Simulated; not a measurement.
LuScN2 as one 4-atom ordering (P4/mmm) on the rocksalt lattice, relaxed with r2SCAN, was run in a plane-wave code under altered settings. All numbers are computed, without spin polarisation but where a row says otherwise.

```xyz
4
Lattice="3.2726 0.0000 0.0000 0.0000 3.2726 0.0000 0.0000 0.0000 4.6188" Properties=species:S:1:pos:R:3 pbc="T T T"
Sc    0.0000    0.0000    0.0000
N     0.0000    0.0000    2.3094
Lu    1.6363    1.6363    2.3094
N     1.6363    1.6363    0.0000
```

The base run's other keys:
```yaml
kpoints:
  mp_grid: { grid: [4, 4, 4] }
hamiltonian:
  xc: hse06
scf:
  occupations: { method: fermi_dirac, width: 0.02 }
  n_extra_bands: 5
```

It takes 22 iterations with 999 plane waves at 420 eV and 18 k points, and leaves a mean stress of +1.27 GPa. The gap over this mesh is 0.771 eV. It ran on 4 threads of Arm Neoverse N1, on a shared host.

Outcomes, with energy and stress as changes against the base:
```
                                  setting    outcome  ΔF (meV/atom)  Δ mean stress (GPa)  gap on the mesh (eV)  iterations  wall time
PBE hybrid, exx coeff 0.75, omega 0.3 1/Å  converged              –                 -3.2                 2.573          27       33 s
 PBE hybrid, exx coeff 1.0, omega 0.1 1/Å  converged              –                 -5.7                 5.892          36       37 s
       scf.occupations: fermi_dirac 0.001  converged            0.0                  0.0                 0.771          21       28 s
```
A dash marks a value that wasn't obtained or can't be compared. Stress is positive in compression. The base took 28 s.

- PBE hybrid, exx coeff 0.75, omega 0.3 1/Å. That is 75 % exact exchange, screened with ω = 0.3 1/Å, against HSE06's 25 % screened at 0.208 1/Å. The mean stress moves by -3.2 GPa and the gap on the mesh by +1.803 eV (to 2.573). Totals of different functionals aren't comparable.
- PBE hybrid, exx coeff 1.0, omega 0.1 1/Å. That is 100 % exact exchange, screened with ω = 0.1 1/Å, against HSE06's 25 % screened at 0.208 1/Å. The mean stress moves by -5.7 GPa and the gap on the mesh by +5.121 eV (to 5.892). Totals of different functionals aren't comparable. The program warns that on this mesh the truncation of the exchange isn't bounded, so part of the change can be an error of the mesh.

Within 1 meV an atom, 0.1 GPa and 0.005 eV of the base stay: scf.occupations: fermi_dirac 0.001.

The runs are scalar-relativistic, without spin-orbit coupling.

The stress of a hybrid is loosely converged in these runs.

The meshes of the hybrids are coarse, so their gaps aren't converged to the digits shown.
